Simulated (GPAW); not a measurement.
Runs of GPAW 26.7.0 on SnS. Symmetry: Cmmm, No. 65, orthorhombic system. The conventional cell has a = 4.570 Å, b = 5.519 Å, c = 3.614 Å, α = 90.00°, β = 90.00°, γ = 90.00°. Sn (site symmetry mmm) has 8 S at 2.91 to 3.30 Å as nearest neighbours. Around S (site symmetry mmm) lie 8 Sn at 2.91 to 3.30 Å. The cell was built by a generator and needn't be a form met in nature.

```tsv
task	level	potentials or basis	spin	cell	k mesh	band path	band points	spin axis theta (degrees)	spin axis phi (degrees)	soc after scf	pressure (GPa)
band structure	PBEsol	PAW data sets generated in the run's folder for this functional, pw	SOC, no magnetisation	as given	6 × 6 × 5	GXSRAZGYX1A1TY,ZT	100	0	0	second variation	(a)
relaxation of cell and atoms	RPBE	the program's PAW data sets (release 1.2.1) made for this functional, pw	off	relaxed	8 × 8 × 7	-	-	-	-	-	0.1
band structure	RPBE	the program's PAW data sets (release 1.2.1) made for this functional, pw	off	as given	8 × 8 × 7	GXSRAZGYX1A1TY,ZT	60	-	-	-	1.9
band structure	revPBE	the program's PAW data sets (release 1.2.1) made for this functional, pw	off	as given	8 × 8 × 7	GXSRAZGYX1A1TY,ZT	100	-	-	-	1.4
```

Alike in all rows: cutoff (eV) 600; smearing fermi-dirac 0.05 eV.

Question: Estimate the missing entries.

Answer: (a) -3.8.

Caveats: spin-orbit coupling was added after a scalar SCF, so levels and gaps hold it while energy, forces, pressure and moments don't (some runs); the real-space grid changes only in steps as the cell moves (some runs).

Wall time of the runs with 2 atoms in the input: PBEsol band structure, 48 s; RPBE band structure, 51 s; revPBE band structure, 63 s; RPBE cell relaxation, 8.8 min. They ran on one thread of Arm Neoverse V2. Each time covers all that its run computed. The hosts were shared with other jobs, which can slow a run.
